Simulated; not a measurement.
Input and output of a single-point calculation on antifluorite Mg₂Sn (r2SCAN). The cell was relaxed with r2SCAN and then strained (uniaxial +2.45 % along x, other directions held), with the atoms relaxed again with r2SCAN; k points keep the names of the unstrained zone.

```yaml
crystal:
  lattice:
    - [0.0, 3.3799352829, 3.3799352829]
    - [3.4627436973, 0.0, 3.3799352829]
    - [3.4627436973, 3.3799352829, 0.0]
  atoms:
    - { symbol: Sn, position: [0.0, 0.0, 0.0] }
    - { symbol: Mg, position: [0.25, 0.25, 0.25] }
    - { symbol: Mg, position: [0.75, 0.75, 0.75] }
kpoints:
  mp_grid: { grid: [6, 6, 6] }
  band_path:
    path:
      - [0.0, 0.0, 0.0]
      - [0.5, 0.0, 0.5]
      - [0.625, 0.25, 0.625]
      - [0.375, 0.375, 0.75]
      - [0.5, 0.5, 0.5]
      - [0.5, 0.25, 0.75]
    npoints: 1
hamiltonian:
  xc: r2scan
scf:
  occupations: { method: fermi_dirac, width: 0.02 }
  n_extra_bands: 4
output:
  forces: true
  stress: true
  eigenvalues: true
```

In the abridged output below, numbers in square brackets stand for lines, or ends of lines, that were taken out.
```
scf.n_extra_bands = 4 over 17 filled bands (N_el = 34.0): the run solves 21 bands
Functional definition: r2SCAN
Crystal: 3 atoms, lattice volume = 79.117 Å³
Basis set: ecut = 500 eV, 2021 PW (Γ)
Symmetry: 16 space group operations
Space group: I4/mmm (ITA 139)
k-points: 30 of 216
Free energy (F): -9892.203572 eV
Internal energy: -9892.203113 eV  (E = F + TS)
E sigma→0 (E₀):  -9892.203343 eV
Entropy (-TS):   -0.000458 eV (-0.153 meV/atom)
[1]
--- Stress (GPa, compression-positive) ---
[2]
--- Band table (eV; the first three rows and the last of 30) ---
[3]
```

The rows of the band table are 0: (0, 0, 0) = Γ, 1: (0, 0, 1/6), 2: (0, 0, 1/3), 29: (-1/2, 1/6, -1/3).

Q: What stood in the gaps? They hold the stress, the Fermi energy and the band table.

A:
```
[1]
Fermi energy:    6.770235 eV
[2]
       -1.997864       0.000000       0.000000
        0.000000      -0.577557       0.000000
        0.000000       0.000000      -0.577557
  P = ⅓ Tr σ = -1.0510 GPa (-10.510 kbar)
[3]
  k-point 0: bands = […, -14.7408, -14.7343, -2.6586, 6.6404, 6.7538, 6.7538, 8.5800, 9.0349, 9.0349, 9.1832]
  k-point 1: bands = […, -14.7406, -14.7342, -2.4280, 4.8886, 6.3608, 6.4613, 8.4325, 9.4976, 9.5522, 10.5526]
  k-point 2: bands = […, -14.7401, -14.7341, -1.8210, 2.8167, 5.9343, 6.0801, 7.9168, 9.3820, 9.4808, 11.5263]
  k-point 29: bands = […, -14.7388, -14.7351, -0.7940, 2.4946, 3.5259, 4.0794, 8.4585, 8.4808, 11.4152, 11.4240]
```
The trailing digits, and the zero of the energies, depend on the potentials and thresholds.

Run as `dft run input.yaml --threads 4 --pin off --max-ram 3686MiB --backend cpu --events-out ev --progress --plain --runs-dir out`.

The values are computed, spin-unpolarised, and not measurements.

No spin-orbit coupling is included; it can move band edges with weight on the heavy atoms by tenths of an eV.

The r2SCAN single point behind this (3 atoms in its input) took 5.7 s of wall time on 4 threads (processor not recorded). The program was a development build.
